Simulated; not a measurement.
input.yaml

```yaml
crystal:
  lattice:
    - [0.0, 2.1440853679, 2.1440853679]
    - [2.1440853679, 0.0, 2.1440853679]
    - [2.1440853679, 2.1440853679, 0.0]
  atoms:
    - { symbol: Ge, position: [0.0, 0.0, 0.0] }
hamiltonian:
  xc: r2scan
  pseudopotentials:
    kind: paw
    paw:
      Ge: "pseudopotentials/Ge.paw"
basis:
  ecutwfc: 500
  fft_grid_basis: typed
kpoints:
  mp_grid: { grid: [14, 14, 14], shift: [0, 0, 0] }
magnetization:
  spin_polarized: false
scf:
  occupations: { method: fermi_dirac, width: 0.1 }
  lower_state_search: "off"
output:
  stress: true
```

and its output:

```
Engine: dft, x86_64-unknown-linux-gnu
Pseudopotentials: kind: paw
Pseudopotential: Ge, paw, valence charge 14, recommended cutoff 500 eV (meta_gga) 
Functional definition: r2SCAN
  parameter k0 = 0.174
  parameter k1 = 0.065
  parameter a1 = 4.9479
  exchange = r2scan_x(k0 = k0, k1 = k1, a1 = a1)
  correlation = r2scan_c
Crystal: 1 atoms, lattice volume = 19.713 Å³
Basis set: ecut = 500 eV, 531 PW (Γ), exchange–correlation on 96×96×96 points (64 copies of the dense FFT grid, shifted against one another)
Bands: 11, of which v1, the nominal top of the filled ones, is band 7 counted from 1 (6 counted from 0)
Symmetry: 48 space group operations
Space group: Fm-3m (ITA 225), of the structure as read, at distance tolerance 2.7e-5 Å
k-points: 104 of 2744
Non-local potential: Ge, projectors of the file, l = 0: 2, l = 1: 2, l = 2: 3, l = 3: 1
PAW form: soft (Blöchl's): semilocal exchange-correlation on the pseudo side does not see the compensation charge
PAW frozen core: Ge, regenerated for the run's functional (the file was generated under x = pbe(κ = 0.804, μ = 0.2195149727645171), c = pbe(β = 0.06672455060314922))
PAW one-centre angular grid: Ge, 590 points (default); XC on 160 Gauss nodes
Initial density: superposition of atomic densities (neutral atoms: chi_scale 0, normalization atom), corrected by the library's trained network
Initial wavefunctions: pseudopotential atomic-orbital guess
Functional: x = r2scan, c = r2scan; τ floored in thin density (d = 2e-4 eV/Å³)
SCF iter   1: F=-4302.317637 eV  HF=-4302.317260 eV  |F-HF|=3.76e-4  |Δ(HF+E_count)|=         —  Δρ=6.17e-3  dr2=2.81e-3  dr2_τ=1.76e-4  ethr=1.77e-3  ⟨swp⟩=5.1  Hψ=6445  notcnv=0
SCF iter   2: F=-4302.322620 eV  HF=-4302.321780 eV  |F-HF|=8.40e-4  |Δ(HF+E_count)|=   4.52e-3  Δρ=2.16e-3  dr2=5.74e-4  dr2_τ=9.80e-6  ethr=2.01e-5  ⟨swp⟩=2.0  Hψ=3105  notcnv=0  defer=15
SCF iter   3: F=-4302.322754 eV  HF=-4302.322500 eV  |F-HF|=2.54e-4  |Δ(HF+E_count)|=   7.20e-4  Δρ=1.18e-3  dr2=1.91e-4  dr2_τ=1.77e-6  ethr=4.10e-6  ⟨swp⟩=2.0  Hψ=1293  notcnv=0  defer=15
SCF iter   4: F=-4302.322808 eV  HF=-4302.322808 eV  |F-HF|=1.13e-7  |Δ(HF+E_count)|=   3.08e-4  Δρ=4.86e-5  dr2=1.84e-7  dr2_τ=3.73e-9  ethr=1.36e-6  ⟨swp⟩=2.0  Hψ=1333  notcnv=0  defer=15
iter 5 did not close the SCF: its close was put off for the readings that it lacked (scf_convergence_deferred on its scf_iter line)
SCF iter   5: F=-4302.322809 eV  HF=-4302.322809 eV  |F-HF|=1.36e-8  |Δ(HF+E_count)|=   1.49e-7  Δρ=9.86e-6  dr2=1.34e-8  dr2_τ=1.20e-10  ethr=1.32e-9  ⟨swp⟩=2.0  Hψ=1872  notcnv=0  defer=15
SCF iter   6: F=-4302.322809 eV  HF=-4302.322809 eV  |F-HF|=4.24e-10  |Δ(HF+E_count)|=   1.99e-8  Δρ=1.11e-6  dr2=2.16e-10  dr2_τ=2.40e-12  ethr=9.55e-11  ⟨swp⟩=1.9  Hψ=3743  notcnv=0
SCF 1 converged in 6 iterations: F = -4302.322809 eV  dr2 = 2.16e-10
SCF converged after 6 iterations
Free energy (F): -4302.322809 eV
Harris-Foulkes:  -4302.322809 eV  (|F-HF|=4.24e-10)
Internal energy: -4302.304547 eV  (E = F + TS)
E sigma→0 (E₀):  -4302.313678 eV
Entropy (-TS):   -0.018261 eV (-18.261 meV/atom)
Fermi energy:    10.456426 eV
--- Per-component energies (eV) ---
  E_band       = -130.582149
  E_kinetic    = 109.182919
  E_local      = -2163.578115  (includes V_loc(G=0)·N_el)
  E_nonlocal   = 415.877369
  E_hartree    = 944.483913
  E_xc         = -68.642563
  E_vxc        = -67.656050  (∫ρ·V_xc dr)
  E_paw        = -2029.740907  (= ΣΔE_a)
  E_vpaw       = -317.437561  (= ΣTr[D̂ρ^β])
  E_aug_tail   = 0.000017  (compensation charges beyond the density's cutoff)
  E_vtau       = 4.061438  (kinetic-family band-sum trace: ∫τ·v_τ [+ j·A + Jᵃ·Aᵃ] dr)
  E_ewald      = -1508.801413
  E_core_change = -1.085766  (= ΣΔE_core)
  E_smearing   = -0.018261  (= −TS)
  E_closure    = -0.000000  (closes the sum)
  Σ components = -4302.322809   (vs F -4302.322809, Δ=0.00e0)
--- Stress (GPa, compression-positive) ---
       -2.067297       0.000000      -0.000000
        0.000000      -2.067297      -0.000000
       -0.000000      -0.000000      -2.067297
  P = ⅓ Tr σ = -2.0673 GPa (-20.673 kbar)
```

Command:

```sh
dft run input.yaml --threads 1 --pin off --max-ram 3584MiB --backend cpu --events-out ev --progress --plain --runs-dir out
```

On 1 thread of Intel(R) Xeon(R) Platinum 8259CL CPU @ 2.50GHz (Skylake/Cascade Lake) (shared host) this took about 5.6 s of wall time and 5.6 s of CPU time.
